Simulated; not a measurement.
Calculated with an electronic-structure code: Ca2CdAs2, single run

The command:

```bash
dft run input.yaml --threads 1 --pin off --max-ram 2560MiB --backend cpu --events-out ev --progress --plain --runs-dir out
```

The input file (plane waves):

```yaml
crystal:
  lattice:
    - [4.257547, 0.0, 0.0]
    - [2.128773, -8.157616, 0.0]
    - [0.0, 0.0, -7.149452]
  atoms:
    - { symbol: Ca, position: [0.2991, 0.4018, 0.42792] }
    - { symbol: Ca, position: [0.7009, 0.5982, 0.92792] }
    - { symbol: Ca, position: [0.46511, 0.06978, 0.76894] }
    - { symbol: Ca, position: [0.53489, 0.93022, 0.26894] }
    - { symbol: Cd, position: [0.09901, 0.80198, 0.60833] }
    - { symbol: Cd, position: [0.90099, 0.19802, 0.10833] }
    - { symbol: As, position: [0.06242, 0.87516, 0.97878] }
    - { symbol: As, position: [0.93758, 0.12484, 0.47878] }
    - { symbol: As, position: [0.32034, 0.35932, 0.0047] }
    - { symbol: As, position: [0.67966, 0.64068, 0.5047] }
  symmetry: { tolerance: 0.0003 }
kpoints:
  mp_grid: { grid: [5, 5, 3], shift: [0, 0, 0] }
magnetization:
  spin_polarized: false
scf:
  occupations: { method: fixed }
  max_iter: 100
hamiltonian:
  pseudopotentials: { kind: paw }
  xc: pbe
basis:
  ecutwfc: 420
output:
  forces: true
  stress: true
  eigenvalues: true
```

Origin of the cell: a known structure type with other elements, at an estimated volume, so it need not be a known compound.

Output (shortened):

```
Pseudopotentials: kind: paw
Pseudopotential: Ca, paw, valence charge 10, recommended cutoff 420 eV (normal), Ca.paw
Pseudopotential: Cd, paw, valence charge 20, recommended cutoff 420 eV (normal), Cd.paw
Pseudopotential: As, paw, valence charge 15, recommended cutoff 420 eV (normal), As.paw
Functional definition: PBE
  exchange = pbe_x(kappa = kappa, mu = beta*pi^2/3)
  correlation = pbe_c(beta = beta)
Crystal: 10 atoms, lattice volume = 248.311 Å³
Basis set: ecut = 420 eV, 4819 PW (Γ), exchange–correlation on 60×120×96 points (8 copies of the dense FFT grid, shifted against one another)
Bands: 84, of which v1, the nominal top of the filled ones, is band 70 counted from 1 (69 counted from 0)
Symmetry: 4 space group operations
Space group: Cmc21 (ITA 36), of the structure as read, at distance tolerance 1.9e-3 Å
[… 7 lines left out …]
Initial density: superposition of atomic densities (neutral atoms: chi_scale 0, normalization atom), corrected by the library's trained network
Functional: x = pbe(κ = 0.804, μ = 0.219515), c = pbe(β = 0.066725)
SCF iter   1: F=—  HF=-43210.182028 eV  Δρ=1.27e-3  dr2=5.44e-3  defer=209
SCF iter   2: F=—  HF=-43210.182613 eV  Δρ=8.27e-4  dr2=2.79e-3  defer=216
SCF iter   3: F=—  HF=-43210.182832 eV  Δρ=4.26e-4  dr2=8.39e-4  defer=162
SCF iter   4: F=—  HF=-43210.182640 eV  Δρ=1.73e-4  dr2=1.29e-4  defer=161
SCF iter   5: F=—  HF=-43210.182618 eV  Δρ=4.65e-5  dr2=5.45e-6  defer=114
SCF iter   6: F=—  HF=-43210.182669 eV  Δρ=1.65e-5  dr2=6.96e-7  defer=87
SCF iter   7: F=-43210.182669 eV  HF=-43210.182669 eV  Δρ=4.74e-6  dr2=7.36e-8
SCF 1 converged in 7 iterations: F = -43210.182669 eV  dr2 = 7.36e-8
SCF converged after 7 iterations
Free energy (F): -43210.182669 eV
Harris-Foulkes:  -43210.182669 eV  (|F-HF|=2.94e-8)
Internal energy: -43210.182669 eV  (E = F + TS)
E sigma→0 (E₀):  -43210.182669 eV
Fermi energy:    9.175178 eV
[… 21 lines left out …]
  atom   6  Cd     0.000000     0.146538    -0.041787
  atom   7  As     0.000000     0.225472    -0.176141
  atom   8  As    -0.000000    -0.225472    -0.176141
  atom   9  As    -0.000000    -0.413485     0.180761
  atom  10  As     0.000000     0.413485     0.180761
  max |Σ_I F_I| component: 6.99e-5 eV/Å
--- Stress (GPa, compression-positive) ---
        3.200736      -0.000000       0.000000
       -0.000000       2.439938       0.000000
       -0.000000       0.000000       2.195189
  P = ⅓ Tr σ = 2.6120 GPa (26.120 kbar)
```

Question: What went wrong?

Answer: It holds fixed occupations whatever the gap: `scf.occupations` typed as { method: fixed }. The run converged. It reached the result of a sound input all the same, in 7 SCF iterations against 7.

The run took 36 s of wall time on 1 CPU thread(s) of a shared host, from the program's own first density.
